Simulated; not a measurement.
# SiO2: a single-point run

The task is a single-point run on SiO2. The structure is shown as the input types it. The cell is built on a prototype (fluorite) and needn't be the phase found in nature.

Program: an electronic-structure code. Level of theory: density functional or hybrid calculation with the settings of its input, plane waves (as first typed). These are calculated values, not measurements.

2 further runs of the same task are left out: 1 for a known fault of the program, 1 that didn't finish.

### 1 The starting structure

The structure is cubic, space group Fm-3m (No. 225). Conventional cell: a = 4.528 Å, b = 4.528 Å, c = 4.528 Å, α = 90.00°, β = 90.00°, γ = 90.00°. Around Si (site symmetry m-3m) lie 8 O at 1.96 Å. Around O (site symmetry -43m) lie 4 Si at 1.96 Å.

Coordinates:

```cif
data_structure
_symmetry_space_group_name_H-M 'P 1'
_symmetry_Int_Tables_number 1
_cell_length_a 3.2020
_cell_length_b 3.2020
_cell_length_c 3.2020
_cell_angle_alpha 60.000
_cell_angle_beta 60.000
_cell_angle_gamma 60.000
_cell_volume 23.21
loop_
_atom_site_label
_atom_site_type_symbol
_atom_site_fract_x
_atom_site_fract_y
_atom_site_fract_z
_atom_site_occupancy
Si1 Si 0.00000 0.00000 0.00000 1
O1 O 0.25000 0.25000 0.25000 1
O2 O 0.75000 0.75000 0.75000 1
```

### 2 The run

input.yaml reads:

```yaml
crystal:
  lattice:
    - [0.0, 2.2641691167, 2.2641691167]
    - [2.2641691167, 0.0, 2.2641691167]
    - [2.2641691167, 2.2641691167, 0.0]
  atoms:
    - { symbol: Si, position: [0.0, 0.0, 0.0] }
    - { symbol: O, position: [0.25, 0.25, 0.25] }
    - { symbol: O, position: [0.75, 0.75, 0.75] }
kpoints:
  mp_grid: { grid: [6, 6, 6] }
hamiltonian:
  xc: pbe
scf:
  occupations: { method: fixed }
  n_extra_bands: 4
  max_iter: 57
output:
  forces: true
  stress: true
  eigenvalues: true
basis:
  ecutwfc: 80
```

Started as:

```console
$ dft run input.yaml --threads 4 --pin off --max-ram 3686MiB --backend cpu --events-out ev --progress --plain --runs-dir out
```

What happens when this is run?

The run converged and reported no error, with warnings (band overlap at count, cutoff below recommended, metallic iterate). It gives a pressure of -52 GPa, which is large.

In the input, basis.ecutwfc is 80. With so few plane waves the basis is incomplete by a wide margin. The potentials' recommended cutoff is 420 eV.

Run again and compare: delete basis.ecutwfc (the default then holds).

Timing: of two timed runs behind this (inputs of 3 atoms), the shorter took 1.8 s of wall time and the longer 2 s, on 4 threads (processor not recorded). Among them: PBE single point, 2 s. The program was a development build.
